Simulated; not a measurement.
# CdS (F-43m): relaxation of cell and ions from a Python script

A script is to give a relaxation of cell and ions; the system is CdS (F-43m).

Computed with the Python package of the program. Level of theory: DFT PBE, plane waves, PAW.

**Experimental background.**

A printed reference work, monograph reports, for a bulk crystal of CdS at 300 K: lattice constant a 5.825 Å.

The results are compared with them further down.

## Step 1: The structure

The structure is cubic, space group F-43m (No. 216). Conventional cell: a = 5.833 Å, b = 5.833 Å, c = 5.833 Å, α = 90.00°, β = 90.00°, γ = 90.00°. Cd (site symmetry -43m) has 4 S at 2.53 Å as nearest neighbours. Around S (site symmetry -43m) lie 4 Cd at 2.53 Å.

No structure file is read: the coordinates are typed or built in the script.

## Step 2: The code

Input file vcrelax_cds.py:

```python
from collections import defaultdict
from pathlib import Path

import dft as az
from ase import Atoms
from ase.data import atomic_numbers
from ase.io import write
import numpy as np
import spglib

def edges_and_angles(cell):
    cell = np.asarray(cell)
    a, b, c = np.linalg.norm(cell, axis=1)
    cosines = cell[1] @ cell[2] / (b * c), cell[0] @ cell[2] / (a * c), cell[0] @ cell[1] / (a * b)
    return (a, b, c, *np.degrees(np.arccos(cosines)))

lattice = az.Lattice.of(
    (0.0, 2.9165, 2.9165),
    (2.9165, 0.0, 2.9165),
    (2.9165, 2.9165, 0.0),
)
sites = [
    ("Cd", (0.0, 0.0, 0.0)),
    ("S", (0.25, 0.25, 0.25)),
]
system = az.Crystal(lattice=lattice)
for symbol, position in sites:
    system = system.atom(symbol, position)

setup = (
    system.calculation()
    .functional(az.Functional.PBE)
    .basis(470)
    .kpoints(6, center="gamma")
    .occupations("fixed")
    .relax(force_tolerance=0.02, cell=True)
    .density_of_states(energy_step=0.05, projected=True)
    .density()
    .potential()
    .electron_localization_function()
    .output_files(volumetric_format="npy")
)
steps = []


def follow(event):
    if event["event"] != "relax_step":
        return
    row = event["data"]
    steps.append(row)
    print(f"step {row['step']:3d}  E = {row['lagrangian_ev']:.5f} eV  largest force component = {row['allowed_force_max_ev_ang']:.4f} eV/A  P = {row['pressure_gpa']:.3f} GPa")


out = setup.session().plan(threads=1).execute(on_event=follow)
rep = out.report

first, last = steps[0], steps[-1]
symbols = [site.symbol for site in out.lattice.sites]
print(f"energy gained {first['lagrangian_ev'] - last['lagrangian_ev']:.4f} eV in {len(steps) - 1} steps")
for label, vectors in (("before", first["cell_ang"]), ("after", out.lattice.cell_ang)):
    print(label, "a b c (A) {:.4f} {:.4f} {:.4f}  angles {:.2f} {:.2f} {:.2f}".format(*edges_and_angles(vectors)), f" V = {abs(np.linalg.det(vectors)):.3f} A^3")
print("final stress xx yy zz (GPa, compression positive):", np.round(np.diag(rep["stress_gpa"]), 3) + 0.0)

relaxed = Atoms(symbols, positions=[site.position_ang for site in out.lattice.sites], cell=out.lattice.cell_ang, pbc=True)
write("relaxed.vasp", relaxed, format="vasp")

fractions = [site.position_frac for site in out.lattice.sites]
numbers = [atomic_numbers[s] for s in symbols]
for tolerance in (1e-3, 1e-2, 1e-1):
    print(f"space group at {tolerance} A:", spglib.get_spacegroup((out.lattice.cell_ang, fractions, numbers), symprec=tolerance))

change = np.array(last["positions_ang"]) @ np.linalg.inv(last["cell_ang"]) - np.array(first["positions_ang"]) @ np.linalg.inv(first["cell_ang"])
moved = np.linalg.norm(change @ np.array(last["cell_ang"]), axis=1)
print("displacement within the cell, strain taken out (A):", " ".join(f"{s}:{d:.3f}" for s, d in zip(symbols, moved)))

energy = rep["free_energy_ev"]
print("F of the CdS cell: {:.6f} eV = {:.6f} Ry = {:.6f} Ha".format(energy, energy / 13.605693, energy / 27.211386))
print("Fermi level {:.4f} eV, {} k-points, {} symmetry operations".format(rep["fermi_energy_ev"], rep["n_kpoints"], rep["n_symmetry_ops"]))

dos = out.density_of_states()
energy = np.asarray(dos.energies_ev) - dos.fermi_ev
projected = out.projected_density_of_states()
by_shell = defaultdict(float)
for site in projected.sites:
    for shell in site.shells:
        for part in shell.curves:
            by_shell[f"{site.species} {'spdf'[shell.l]}"] += np.sum(part.g_bin_mean_per_ev, axis=0)
print("E - E_F  " + " ".join(f"{name:>7s}" for name in by_shell))
for e in np.arange(-6, 6 + 0.1, 1.0):
    print(f"{e:7.1f}  " + " ".join(f"{np.interp(e, energy, curve):7.3f}" for curve in by_shell.values()))

folder = Path(out.write_results("fields"))
print("densities in e/A^3, potentials in eV, ELF without unit")
for name in sorted(p.name for p in folder.glob("*.npy")):
    field = np.load(folder / name)
    print(f"{name:16s} {str(field.shape):16s} min {field.min():10.4f}  mean {field.mean():10.4f}  max {field.max():10.4f}")
```

## Step 3: The calls as engine input

The engine receives this input:

```yaml
crystal:
  lattice:
    - [0.0, 2.9165, 2.9165]
    - [2.9165, 0.0, 2.9165]
    - [2.9165, 2.9165, 0.0]
  atoms:
    - { symbol: Cd, position: [0.0, 0.0, 0.0] }
    - { symbol: S, position: [0.25, 0.25, 0.25] }
basis:
  ecutwfc: 470.0
kpoints:
  mp_grid:
    grid: [6, 6, 6]
    shift: [0.0, 0.0, 0.0]
hamiltonian:
  xc: pbe
scf:
  occupations:
    method: fixed
relax:
  f_tol: 0.02
  cell: {}
output:
  write_density: true
  write_potential: true
  volumetric_format: npy
  elf: true
  dos:
    de: 0.05
    projected: true
```

## Step 4: The run

Started as:

```console
> python vcrelax_cds.py
```

The program printed:

```text
step   1  E = -9157.80751 eV  largest force component = 0.0000 eV/A  P = 2.856 GPa
step   2  E = -9157.82778 eV  largest force component = 0.0000 eV/A  P = 0.129 GPa
step   3  E = -9157.82782 eV  largest force component = 0.0000 eV/A  P = 0.011 GPa
step   4  E = -9157.82826 eV  largest force component = 0.0000 eV/A  P = 0.017 GPa
energy gained 0.0207 eV in 3 steps
before a b c (A) 4.1246 4.1246 4.1246  angles 60.00 60.00 60.00  V = 49.615 A^3
after a b c (A) 4.1905 4.1905 4.1905  angles 60.00 60.00 60.00  V = 52.032 A^3
final stress xx yy zz (GPa, compression positive): [0.017 0.017 0.017]
space group at 0.001 A: F-43m (216)
space group at 0.01 A: F-43m (216)
space group at 0.1 A: F-43m (216)
displacement within the cell, strain taken out (A): Cd:0.000 S:0.000
F of the CdS cell: -9157.828256 eV = -673.087968 Ry = -336.543984 Ha
Fermi level 6.2582 eV, 16 k-points, 24 symmetry operations
E - E_F     Cd s    Cd p    Cd d     S s     S p
   -6.0    0.000   0.000   0.000   0.000   0.000
   -5.0    0.000   0.000   0.000   0.000   0.000
   -4.0    0.027   0.000   0.001   0.002   0.079
   -3.0    0.149   0.000   0.041   0.041   0.399
   -2.0    0.061   0.005   0.101   0.021   1.986
   -1.0    0.017   0.004   0.141   0.006   2.322
    0.0    0.000   0.000   0.000   0.000   0.005
    1.0    0.000   0.000   0.000   0.000   0.000
    2.0    0.028   0.000   0.000   0.009   0.009
    3.0    0.203   0.000   0.001   0.041   0.090
    4.0    0.636   0.000   0.003   0.056   0.319
    5.0    0.205   0.000   0.002   0.002   0.149
    6.0    0.046   0.000   0.003   0.002   0.072
densities in e/A^3, potentials in eV, ELF without unit
elf.npy          (30, 30, 30)     min     0.0043  mean     0.2815  max     0.9209
rho.npy          (30, 30, 30)     min     0.0096  mean     0.4997  max    26.5688
v_es.npy         (30, 30, 30)     min   -32.5827  mean     5.3534  max    11.7397
v_tot.npy        (30, 30, 30)     min   -64.4564  mean    -3.5483  max     8.9182
```

Run time: 2.6 s. Hardware: 1 thread of AMD EPYC 9R45 (Zen 5), shared host; peak memory 0.47 GiB.

File relaxed.vasp afterwards:

```text
Cd S
 1.0000000000000000
    -0.0000000000000000    2.9631099315325691    2.9631099315325691
     2.9631099315325691    0.0000000000000000    2.9631099315325691
     2.9631099315325691    2.9631099315325691    0.0000000000000000
 Cd  S
   1   1
Cartesian
  0.0000000000000000  0.0000000000000000  0.0000000000000000
  1.4815549657662845  1.4815549657662845  1.4815549657662845
```

## Step 5: Size and end state of the run

From the engine's report, whether the script printed it or not:

```tsv
item	value
SCF cycles in all	21
k-points solved	16
plane waves	1243
bands	17
valence electrons	26
free energy (eV)	-9157.82826
Fermi level (eV)	6.258
lowest empty less highest filled level on the mesh, by band count (eV)	1.041
pressure (GPa; positive when compressed)	0.02
```

## Step 6: How the relaxation went

Relaxation path:

| step | energy from step 1 (eV/cell) | largest force component (eV/Å) | pressure (GPa) | volume (Å³) |
| --- | --- | --- | --- | --- |
| 1 | 0.0000 | 0.0000 | 2.86 | 49.62 |
| 2 | -0.0203 | 0.0000 | 0.13 | 51.92 |
| 3 | -0.0203 | 0.0000 | 0.01 | 52.03 |
| 4 | -0.0207 | 0.0000 | 0.02 | 52.03 |

Step 1 is the start. Step 4 repeats the geometry before it on a plane-wave basis chosen anew for that cell, so its energy need not be comparable with the rows above.

Lengths and angles in the start's conventional setting:

|  | before | after | change |
| --- | --- | --- | --- |
| a (Å) | 5.833 | 5.926 | +1.6 % |
| b (Å) | 5.833 | 5.926 | +1.6 % |
| c (Å) | 5.833 | 5.926 | +1.6 % |
| volume (Å³/atom) | 24.81 | 26.02 | +4.9 % |
| shortest distance (Å) | 2.526 | 2.566 | +1.6 % |
| space group (0.01 Å) | F-43m | F-43m | same |

Forces and stress were held to the start's 24 operations: a distortion of lower symmetry was not tested.

## Step 7: Density on the grid

The maps below are laid out on this run's own conventional cell (a, b, c = 5.926, 5.926, 5.926 Å).

Density in a lattice plane of the grid's cell (edges 5.93 and 5.93 Å, at 0.000 of the third edge), which holds Cd.

Ten even steps from ' ' (0.01 e/Å³) to '@' (26.56 e/Å³):
```
**++::                                      ::++
::..                                          ..
                                                
                                                
                                                
                                                
                                                
                      ..::..                    
                    ::++**++::                  
                  ..--##@@##--..                
                    ::++**++::                  
                      ..::..                    
                                                
                                                
                                                
                                                
                                                
::..                                          ..
**++::                                      ::++
@@##--..                                  ..--##
```
Columns run along the first of these edges and rows up along the second, over one cell in 24 and 20 even steps from the bottom left corner. Atoms in the plane (fractional): Cd at (0.00, 0.00), Cd at (0.50, 0.50).

ELF in the same plane.

Ten even steps from '0' (0.01) to '9' (0.92):
```
875321100000000000112357
554211111000000011111245
332112222100000122221123
111123443210001234432111
111234443211111234443211
001234432111111123443210
000122221123332112222100
000011111245554211111000
000000112357875321100000
000000112468986421100000
000000112357875321100000
000011111245554211111000
000122221123332112222100
001234432111111123443210
111234443211111234443211
111123443210001234432111
332112222100000122221123
554211111000000011111245
875321100000000000112357
986421100000000000112468
```
Columns run along the first of these edges and rows up along the second, over one cell in 24 and 20 even steps from the bottom left corner. Atoms in the plane (fractional): Cd at (0.00, 0.00), Cd at (0.50, 0.50).

Both are smooth fields of the valence electrons: close to the nuclei they are not physical.

Maxima of ELF outside the ion cores: 0.89 in the shell around S, 0.9 Å from S.

## Step 8: Results

```
                                         quantity                                                                      value
                                      free energy                                         -9157.8283 eV (-4578.9141 eV/atom)
                          moves of the relaxation                                                                          2
energy gained (ahead of the last change of basis)                                                              10.2 meV/atom
                     last largest force component                                                                0.0000 eV/Å
                        relaxed conventional cell  a = 5.926 Å, b = 5.926 Å, c = 5.926 Å, α = 90.00°, β = 90.00°, γ = 90.00°
                           space group at the end                                                                      F-43m
                    highest ELF outside the cores                                                0.89, in the shell around S
```

What this shows: Against the measured lattice constant a of CdS, 5.825 Å (300 K; a printed reference work, monograph), the calculated 5.926 Å is off by +1.7 %. That is the cell relaxed with PBE, without thermal expansion or zero-point motion. The volume grew by 4.9 % over 2 moves, and the space group stayed F-43m. Caveats:
- Forces vanish by symmetry, so the ions can't move, and the end may be a saddle.
- Under fixed occupations the level called the Fermi level is the highest filled one on the SCF mesh; off the mesh a filled band can lie a little above it.
- An absolute Fermi energy rests on an arbitrary zero of the periodic potential and has no direct meaning.
- Projections exist only for the shells that the potentials hold, some of them semicore, and samples at single energies can miss narrow peaks.
- Energies along a relaxation are free energies. Rows at an unchanged volume are solved on a plane-wave basis chosen afresh for that cell, so the energy jumps there and such rows are no steps of the walk.
- Edges and angles that the script prints are those of the cell as typed, here a primitive one.
- The crystal has a gap of about 1.04 eV on the mesh; bins of finite width blur the band edges.
- Densities and potentials on the grid are those of the valence electrons, and inside the cores they hang on the potentials used.
- The computed bands are complete only to about 6.5 eV above the Fermi level; beyond that the density of states is undercounted.
